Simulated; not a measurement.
Level of theory: DFT PBE, scalar-relativistic, plane waves, PAW. Cutoff 420 eV, Γ-centred meshes of about 0.25 Å⁻¹ or finer for metals and 0.3 Å⁻¹ for insulators (2π included), Gaussian smearing. No spin polarisation.

Temperature and zero-point effects are left out.

Two relaxed structures of Si3Se2:

A.

```cif
data_structure
_symmetry_space_group_name_H-M 'I-4m2'
_symmetry_Int_Tables_number 119
_cell_length_a 3.7454
_cell_length_b 3.7454
_cell_length_c 19.1856
_cell_angle_alpha 90.000
_cell_angle_beta 90.000
_cell_angle_gamma 90.000
_cell_volume 269.14
loop_
_atom_site_label
_atom_site_type_symbol
_atom_site_symmetry_multiplicity
_atom_site_Wyckoff_symbol
_atom_site_fract_x
_atom_site_fract_y
_atom_site_fract_z
_atom_site_occupancy
Si1 Si 4 f 0.50000 0.00000 0.42772 1
Si2 Si 2 a 0.00000 0.00000 0.00000 1
Se1 Se 4 e 0.00000 0.00000 0.35271 1
```

B.

```cif
data_structure
_symmetry_space_group_name_H-M 'P-4m2'
_symmetry_Int_Tables_number 115
_cell_length_a 3.7469
_cell_length_b 3.7469
_cell_length_c 9.8832
_cell_angle_alpha 90.000
_cell_angle_beta 90.000
_cell_angle_gamma 90.000
_cell_volume 138.76
loop_
_atom_site_label
_atom_site_type_symbol
_atom_site_symmetry_multiplicity
_atom_site_Wyckoff_symbol
_atom_site_fract_x
_atom_site_fract_y
_atom_site_fract_z
_atom_site_occupancy
Si1 Si 2 g 0.00000 0.50000 0.14025 1
Si2 Si 1 a 0.00000 0.00000 0.00000 1
Se1 Se 2 f 0.50000 0.50000 0.28581 1
```

Problem. Which form is favoured at zero pressure, and by what margin per atom?

Solution. They are level within the accuracy (under 1 meV/atom apart). A has space group I-4m2 (No. 119), 26.9 Å³/atom and no gap on its mesh; B has space group P-4m2 (No. 115), 27.8 Å³/atom and no gap. A and B both hold Si–Si nets. In A, around Si on a site of symmetry 2mm lie 2 Si at 2.33 Å and 2 Se at 2.36 Å; Si on a site of symmetry -4m2 has 4 Si at 2.33 Å; around Se lie 2 Si at 2.36 Å. In B, Si on a site of symmetry 2mm has 2 Si at 2.33 Å and 2 Se at 2.36 Å; Si on a site of symmetry -4m2 has 4 Si at 2.33 Å; around Se lie 2 Si at 2.36 Å. Both come from trial cells of a structure search.

No dispersion correction is applied, so the spacing and binding between layers, chains or molecules are poorly described (I-4m2, P-4m2), and this can change margins and order among such cells. With atoms moved at random, A came back. B had no clear such test and can be a saddle point.

Wall-clock times, where recorded: PBE cell relaxation (2 runs, 5 atoms), 3.5 to 3.8 min each on one thread; PBE phonon run, 43 min on 3 threads. They ran on Intel Xeon at 2.5 GHz (Skylake/Cascade Lake). Launch command of the longest: `dft run input.yaml --threads 3 --pin off --max-ram 7680MiB --backend cpu --events-out ev --progress --plain --runs-dir out`. This isn't a like-for-like benchmark. The hosts were shared, so the times are rough. The program was a development build.
